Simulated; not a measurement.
# Cd: a slab and its surfaces, (0001), 5 layers

What do the surfaces of Cd (0001), 5 layers cost, and how tightly do they hold an electron? The runs shown use LAPW. Companion runs by PAW are cited. Its runs: bulk in the slab's orientation (LAPW); the reference run (LAPW); atoms relaxed (LAPW); no images along the normal (LAPW); vacuum of 11 Å (LAPW).

Computed with an electronic-structure code (DFT, r2SCAN, all-electron LAPW, scalar-relativistic, unless a step's input says otherwise).

## Step 1: The structure to begin with

The structure is hexagonal, space group P6_3/mmc (No. 194). Conventional cell: a = 2.979 Å, b = 2.979 Å, c = 5.694 Å, α = 90.00°, β = 90.00°, γ = 120.00°. Cd (site symmetry -6m2) is surrounded by 12 Cd at 2.98 to 3.33 Å.

Coordinates:

```cif
data_structure
_symmetry_space_group_name_H-M 'P 1'
_symmetry_Int_Tables_number 1
_cell_length_a 2.9791
_cell_length_b 2.9791
_cell_length_c 5.6937
_cell_angle_alpha 90.000
_cell_angle_beta 90.000
_cell_angle_gamma 120.000
_cell_volume 43.76
loop_
_atom_site_label
_atom_site_type_symbol
_atom_site_fract_x
_atom_site_fract_y
_atom_site_fract_z
_atom_site_occupancy
Cd1 Cd 0.66667 0.33333 0.25000 1
Cd2 Cd 0.33333 0.66667 0.75000 1
```

Atoms are numbered in the order of the input: Cd1, Cd2.

## Step 2: Bulk in the slab's orientation, LAPW

Contents of input.yaml:

```yaml
crystal:
  lattice:
    - [1.4895370197, -2.5799537978, 0.0]
    - [1.4895370196, 2.5799537978, 0.0]
    - [0.0, 0.0, 5.6937197958]
  atoms:
    - { symbol: Cd, position: [0.666666667, 0.333333333, 0.25] }
    - { symbol: Cd, position: [0.333333333, 0.666666667, 0.75] }
kpoints:
  mp_grid: { grid: [16, 16, 7] }
scf:
  occupations: { method: fermi_dirac, width: 0.1 }
hamiltonian:
  xc: r2scan
  pseudopotentials: { kind: all_electron, lapw: { basis_error: 0.001 } }
output:
  forces: true
  stress: true
  eigenvalues: true
```

Run with:

```sh
> dft run input.yaml --threads 2 --pin off --max-ram 5120MiB --backend cpu --events-out ev --progress --plain --runs-dir out
```

After this run come: Slab as cut, LAPW; Atoms relaxed, LAPW; No images along the normal, LAPW; Vacuum of 11 Å, LAPW.

Before running it: what results should come out? Wanted: surface energy; work function; outer layer spacing; core-level shifts among the layers (for each run or level that gives them).

As calculated:

```
                                      quantity                               value
                surface energy (LAPW, relaxed)                           0.29 J/m²
                 work function (LAPW, relaxed)                             3.74 eV
                    outer layer spacing (LAPW)                       2.85 → 2.78 Å
                 surface energy (PAW, relaxed)                           0.29 J/m²
                  work function (PAW, relaxed)                             3.74 eV
                     outer layer spacing (PAW)                       2.85 → 2.78 Å
core-level shifts among the layers (PAW holes)  Cd1 +0.00, Cd2 +0.10, Cd3 +0.12 eV
```

What this shows: By LAPW the surface costs 0.30 J/m² as cut and 0.29 J/m² relaxed. The outermost spacing changes by -2.2 % (LAPW). Vacuum of 11 Å moves the work function by less than 0.01 eV (LAPW). The outermost spacing changes by -2.2 % (PAW). Vacuum of 11 Å moves the work function by less than 0.01 eV (PAW). Thickness wasn't converged, and no reconstruction was sought. The program warned that the vacuum holds more density than its bound, so energies and levels may be slightly off.

Cost: 12 timed runs behind this (inputs of 2 to 5 atoms) took 7.2 s to 3.1 min of wall time each (median 82 s), on 2 threads of Arm Neoverse V1. The hosts were shared with other jobs. The program was a development build.
